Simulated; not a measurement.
The calculation used an electronic-structure code, DFT PBE, scalar-relativistic, plane waves, PAW. All cells share a 420 eV cutoff and Γ-centred k meshes spaced at most about 0.3 Å⁻¹ (about 0.25 or finer for metals, 2π included). No spin polarisation.

The zero of energy is the elements' standard structures at the same level; no fitted shifts are applied. The references include black phosphorus.

All energies are static (0 K, no zero-point motion). Larger cells and other orderings weren't all tried, so the list isn't exhaustive. The reference form of P is held partly by dispersion forces, which this level lacks.

A search for Sc₃BP₄ gave 5 distinct relaxed structures. Coordination counts P atoms around B and Sc (those within 1.25 times the shortest such distance or 1.15 times the sum of covalent radii, 1.27 where that leaves under three; a slash parts the counts of unlike sites). Cells relaxed within their symmetry can be saddle points.

Question: What is the best candidate for Sc₃BP₄?

Answer: The one with Sc and B ordered on rock salt sites, space group R3m (No. 160), reached from: Al3GePd4 type (R3), changed on relaxing. It has a = 7.553 Å, c = 9.083 Å, 18.7 Å³/atom, no gap on the mesh. Around Sc lie 6 P at 2.64–2.68 Å and 1 B at 2.88 Å; B is surrounded by 3 P at 1.91 Å and 3 Sc at 2.88 Å; P on a site of symmetry 3m is surrounded by 6 Sc at 2.64–2.67 Å; P on a site of symmetry m has 1 B at 1.91 Å and 4 Sc at 2.68 Å. Its energy over the elements is −1.00 eV/atom. It lies below the elements, which doesn't yet make it stable against other compounds or structures. An observed structure of this formula, if there is one, may be missing.

Space group R3m:H (No. 160). a = 7.553 Å, b = 7.553 Å, c = 9.083 Å, α = 90.00°, β = 90.00°, γ = 120.00°
| atom | site | symmetry | x | y | z |
| --- | --- | --- | --- | --- | --- |
| Sc | 9b | .m | 0.1689 | 0.3378 | 0.5905 |
| B | 3a | 3m | 0.0000 | 0.0000 | 0.1351 |
| P | 3a | 3m | 0.0000 | 0.0000 | 0.7490 |
| P | 9b | .m | 0.8121 | 0.6242 | 0.4480 |

Question: How much higher is the P1 structure with 18.1 Å³/atom and coordination Sc 6, B 3 (reached from: NaCu3O4 type (P1))?

Answer: 141 meV/atom. It has no gap on its mesh.

Question: How much higher is the P-42_1c structure with 16.9 Å³/atom and coordination Sc 6/8, B 4 (reached from: a cell proposed by chemical analogy)?

Answer: 129 meV/atom. It has no gap on its mesh.
